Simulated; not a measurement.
# Cu2Si, relaxed, part 2 of 2

The start is Cu2Si, derived from a known structure by a point defect. Where does it settle when we relax cell and atoms, and what is it like there?

DFT, PBE, with U_eff = 5.5 eV on Cu d, collinear spin, plane waves, PAW. Relaxing cell and atoms. Earlier steps stand in the parts before.

## (6) Real-space fields

Maps in the plane spanned by b and c at height 0.006 along a (axes of the input's cell), one cell: b runs left to right (8 points from zero), c bottom to top (13 points), 108° apart. These are the smooth PAW fields, not the true ones near the nuclei.

Valence density. Ten steps from '0' (0.17 e/Å³) to '9' (70.20 e/Å³), finer at the low end (step k begins (100^(k/10) - 1)/99 of the way up):
```
74100036
21000013
00000000
00000000
00000000
00000000
00000000
00000000
00000000
00000000
33100001
77300015
97300037
```

ELF. Values, 13 rows by 8 columns:
```
0.62 0.30 0.18 0.17 0.19 0.16 0.23 0.52
0.21 0.17 0.16 0.20 0.19 0.16 0.18 0.22
0.17 0.19 0.22 0.22 0.22 0.20 0.17 0.17
0.33 0.28 0.22 0.20 0.24 0.31 0.34 0.35
0.40 0.25 0.18 0.19 0.27 0.42 0.52 0.51
0.38 0.23 0.18 0.21 0.33 0.51 0.59 0.55
0.37 0.24 0.21 0.27 0.43 0.56 0.59 0.52
0.35 0.28 0.27 0.35 0.46 0.54 0.54 0.47
0.29 0.25 0.26 0.33 0.41 0.46 0.44 0.37
0.16 0.16 0.17 0.21 0.31 0.34 0.29 0.19
0.23 0.23 0.19 0.16 0.22 0.23 0.16 0.18
0.68 0.55 0.23 0.16 0.20 0.17 0.18 0.33
0.93 0.64 0.22 0.16 0.19 0.16 0.23 0.67
```

Atoms within 0.2 Å of the plane, in fractions of b and c: Cu at (1.00, 0.00).

Scans along the contacts give these minima of the density:

| contact | length (Å) | minimum at (fraction) | density (e/Å³) | ELF |
| --- | --- | --- | --- | --- |
| Cu1–Si3 | 2.475 | none clear | – | – |
| Cu1–Cu2 | 2.489 | 0.50 | 0.290 | 0.20 |
| Si3–Si3 | 2.648 | none clear | – | – |

## (7) What came out

The summary covers parts 1 to 2.

| quantity | value |
| --- | --- |
| moves | 20 |
| energy gained | 167.6 meV/atom |
| largest move | 0.37 Å (Si3) |
| space group (0.01 Å), before / after | P1 / C2 |
| cell | a = 4.170 Å, b = 2.648 Å, c = 4.334 Å, α = 107.67°, β = 118.69°, γ = 90.20° |
| volume | 13.12 Å³/atom (-1.2 %) |
| pressure at the end | 0.00 GPa |
| character | metal |
| density of states, mean within 0.25 eV of the Fermi level | 0.54 per eV per cell |
| Bader charges | Cu -0.07 to +0.01, Si +0.06 e |
| moments | none |

The volume shrank by 1.2 %, and the largest move of an atom is 0.37 Å apart from the change of the cell; the energy fell by 167.6 meV per atom. The shape changed more than that tells: the edges moved by +10, -30, +14 %. Within 0.01 Å the space group went from P1 to C2. It is a metal; within 0.25 eV of the Fermi level the density of states averages 0.54 per eV per cell, mostly Si p (59 %) and Cu d (13 %). No moment forms. Bader's partition shows almost no charge transfer.

Keep in mind: the k mesh is coarse for a cell without a gap; a Hubbard term without moments, so a magnetic state may lie lower.

Time and hardware: the run behind this (3 atoms in its input) needed 11 min of wall time on 2 threads (processor not recorded). Launch command: `dft run input.yaml --threads 2 --pin off --max-ram 4096MiB --backend cpu --events-out ev --progress --plain --runs-dir out`. The program was a development build.
